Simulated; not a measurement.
Level of theory: DFT PBE, scalar-relativistic, plane waves, PAW. All cells share a 420 eV cutoff and Γ-centred k meshes spaced about 0.3 Å⁻¹ or finer (0.25 for metals, 2π included). No spin polarisation in the final relaxations.

Each of these unrelaxed guesses is relaxed in cell and atoms within its symmetry. A guess keeps its type if space group and coordination stay and the shape of the cell changes little (axis ratios within about 15 %, angles within 6°); the volume may change.

1. Hf2H5

```cif
data_structure
_symmetry_space_group_name_H-M 'R3m:H'
_symmetry_Int_Tables_number 160
_cell_length_a 3.7569
_cell_length_b 3.7569
_cell_length_c 18.0404
_cell_angle_alpha 90.000
_cell_angle_beta 90.000
_cell_angle_gamma 120.000
_cell_volume 220.51
loop_
_atom_site_label
_atom_site_type_symbol
_atom_site_symmetry_multiplicity
_atom_site_Wyckoff_symbol
_atom_site_fract_x
_atom_site_fract_y
_atom_site_fract_z
_atom_site_occupancy
Hf1 Hf 3 a 0.66667 0.33333 0.32881 1
Hf2 Hf 3 a 0.33333 0.66667 0.17507 1
H1 H 3 a 0.00000 0.00000 0.25523 1
H2 H 3 a 0.66667 0.33333 0.07443 1
H3 H 3 a 0.00000 0.00000 0.12494 1
H4 H 3 a 0.66667 0.33333 0.20448 1
H5 H 3 a 0.33333 0.66667 0.04538 1
```

2. YLuO

```cif
data_structure
_symmetry_space_group_name_H-M 'P4/nmm:1'
_symmetry_Int_Tables_number 129
_cell_length_a 3.8567
_cell_length_b 3.8567
_cell_length_c 6.7176
_cell_angle_alpha 90.000
_cell_angle_beta 90.000
_cell_angle_gamma 90.000
_cell_volume 99.92
loop_
_atom_site_label
_atom_site_type_symbol
_atom_site_symmetry_multiplicity
_atom_site_Wyckoff_symbol
_atom_site_fract_x
_atom_site_fract_y
_atom_site_fract_z
_atom_site_occupancy
Y1 Y 2 a 0.00000 0.00000 0.00000 1
Lu1 Lu 2 c 0.00000 0.50000 0.35100 1
O1 O 2 c 0.00000 0.50000 0.72700 1
```

3. Si3Br

```cif
data_structure
_symmetry_space_group_name_H-M 'P-3m1'
_symmetry_Int_Tables_number 164
_cell_length_a 3.8500
_cell_length_b 3.8500
_cell_length_c 14.5000
_cell_angle_alpha 90.000
_cell_angle_beta 90.000
_cell_angle_gamma 120.000
_cell_volume 186.13
loop_
_atom_site_label
_atom_site_type_symbol
_atom_site_symmetry_multiplicity
_atom_site_Wyckoff_symbol
_atom_site_fract_x
_atom_site_fract_y
_atom_site_fract_z
_atom_site_occupancy
Si1 Si 2 d 0.66667 0.33333 0.24340 1
Si2 Si 2 d 0.33333 0.66667 0.18970 1
Si3 Si 2 d 0.33333 0.66667 0.02690 1
Br1 Br 2 d 0.66667 0.33333 0.39790 1
```

Question: Which guesses survive the relaxation?

Answer: Guess 3 keeps its type.

| guess | kept | start group | end group | V start (Å³/atom) | V end | b/a and c/a, end over start | nearest neighbours start | nearest neighbours end |
| --- | --- | --- | --- | --- | --- | --- | --- | --- |
| 1 | no | R3m | R3m | 10.5 | 8.0 | 1.00, 1.14 | H 7/8/14, Hf 7/8 | H 5/6/7, Hf 7/11 |
| 2 | no | P4/nmm | P4/nmm | 16.7 | 21.8 | 1.00, 0.80 | Lu 5, O 9, Y 12 | Lu 1, O 5, Y 4 |
| 3 | yes | P-3m1 | P-3m1 | 23.3 | 25.0 | 1.00, 1.04 | Br 1, Si 4 | Br 1, Si 4 |

Neighbours count within 15 % of an atom's shortest distance; end groups are read at 0.02 Å (0.05 Å in metals).

Weakly bound directions are ill-defined at this level, which has no dispersion term (Si3Br P-3m1). Spin–orbit coupling, which can matter for Hf, is left out. A magnetic state wasn't ruled out in cells without spin, among them Hf2H5 R3m. With atoms moved at random, Si3Br P-3m1 came back. Without a clear test, and held by symmetry: Hf2H5 R3m and YLuO P4/nmm.

In counts of neighbours, a slash parts the counts of unlike sites.

Run times: 6 of the runs behind this (PBE cell relaxation; inputs of 6 to 8 atoms) took 19 s to 5 min of wall time each (median 2.1 min), on one thread of Intel Xeon at 2.7 GHz. Launch command: `dft run input.yaml --threads 1 --pin off --max-ram 2560MiB --backend cpu --events-out ev --progress --plain --runs-dir out`. The hosts were shared, and the program was a development build.
